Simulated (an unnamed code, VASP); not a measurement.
## One calculation of GaSbH2, two programs

```
Ga Sb H
1.0
     4.28286    0.00000    0.00000
    -2.14143    3.70906    0.00000
     0.00000    0.00000   32.00000
Ga Sb H
1 1 2
Direct
  0.33333 0.66667 0.51338
  0.66667 0.33333 0.48626
  0.33333 0.66667 0.56217
  0.66667 0.33333 0.43288
```

Change from the starting cell: biaxial strain -0.020, atoms relaxed.

Alike in both runs: functional PBE; dispersion D3(BJ); k mesh 9 × 9 × 1; occupations gaussian, width 0.02 eV; no spin polarisation.

The unnamed code relaxed the structure, and its values are those at the end. VASP's run is a single point on that final structure, the one shown.

|  | VASP | unnamed code |
| --- | --- | --- |
| version | VASP 6.6.1 | unnamed code |
| potentials or method | VASP PAW PBE potentials, release 64 (Ga_d, Sb, H) | scalar-relativistic, plane waves, PAW |
| plane-wave cutoff (eV) | 520 | 420 |
| valence electrons in the cell | 20 | 30 |

VASP gave:

| Item | Value |
| --- | --- |
| gap on the k mesh at the Fermi level (eV) | 1.49 |
| least direct gap on the mesh (eV) | 1.49 |
| rms of the force components (eV/Å) | 0.042 |

Task: Estimate the unnamed code's values.

Result: gap on the k mesh at the Fermi level (eV): 1.49; least direct gap on the mesh (eV): 1.49; rms of the force components (eV/Å): 0.002.

The functional is the same, so the differences come from potentials, cutoffs and numerics. The two sets of potentials don't hold the same shells in valence. The unnamed code warned: «stress_scf_threshold_loose».

Caveats: spin-orbit coupling is left out, which moves the levels of the heavy elements.
